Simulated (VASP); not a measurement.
NaInTe:

```
Na In Te
1.0
     4.75348    0.00000    0.00000
    -2.37674    4.11663    0.00000
     0.00000    0.00000    4.96232
Na In Te
1 1 1
Cartesian
  0.0000 0.0000 2.4812
  2.3767 1.3722 2.4812
  0.0000 2.7444 0.0000
```

The cell was built by a generator and needn't be a form met in nature.

| Item | Value |
| --- | --- |
| Program | VASP 6.6.1 |
| Task | relaxation of cell and atoms |
| Functional | PBE |
| Potentials or basis | VASP PAW PBE potentials, release 64 (Na_pv, In_d, Te) |
| Cutoff | 600 eV |
| k mesh | 7 × 7 × 6 |
| Occupations | methfessel-paxton, width 0.1 eV |
| Spin | no spin polarisation |

At the start: pressure 0.1 GPa; volume 32.37 Å³/atom.

Where does the relaxation end?

Over 9 steps the energy falls by 229.2 meV/atom and the volume is 30.92 Å³/atom (-4.5 %); space group P-6m2 (No. 187, to 0.05 Å).

The path:
| step | energy change (eV) | largest force (eV/Å) | pressure (GPa) | volume (Å³) |
| --- | --- | --- | --- | --- |
| 1 | 0.0000 | 0.0000 | 0.08 | 97.10 |
| 2 | -0.4705 | 0.0000 | -0.56 | 96.86 |
| 3 | -0.6598 | 0.0000 | -0.65 | 95.84 |
| 4 | -0.6808 | 0.0000 | -0.56 | 95.27 |
| 5 | -0.6833 | 0.0000 | -0.55 | 94.97 |
| 6 | -0.6832 | 0.0000 | -0.58 | 95.08 |
| 7 | -0.6875 | 0.0000 | -0.08 | 93.12 |
| 8 | -0.6876 | 0.0000 | -0.02 | 92.83 |
| 9 | -0.6876 | 0.0000 | 0.02 | 92.75 |

Final structure:
```cif
data_structure
_symmetry_space_group_name_H-M 'P 1'
_symmetry_Int_Tables_number 1
_cell_length_a 5.1552
_cell_length_b 5.1552
_cell_length_c 4.0296
_cell_angle_alpha 90.000
_cell_angle_beta 90.000
_cell_angle_gamma 120.000
_cell_volume 92.75
loop_
_atom_site_label
_atom_site_type_symbol
_atom_site_fract_x
_atom_site_fract_y
_atom_site_fract_z
_atom_site_occupancy
Na1 Na 0.00000 0.00000 0.50000 1
In1 In 0.66667 0.33333 0.50000 1
Te1 Te 0.33333 0.66667 0.00000 1
```

The PBE cell relaxation behind this (3 atoms in its input) needed 2.9 min on one MPI rank of Intel Xeon Platinum 8559C (Emerald Rapids). Command: `mpirun -np 1 vasp_std > vasp.out`. The host was shared, so the time is rough.
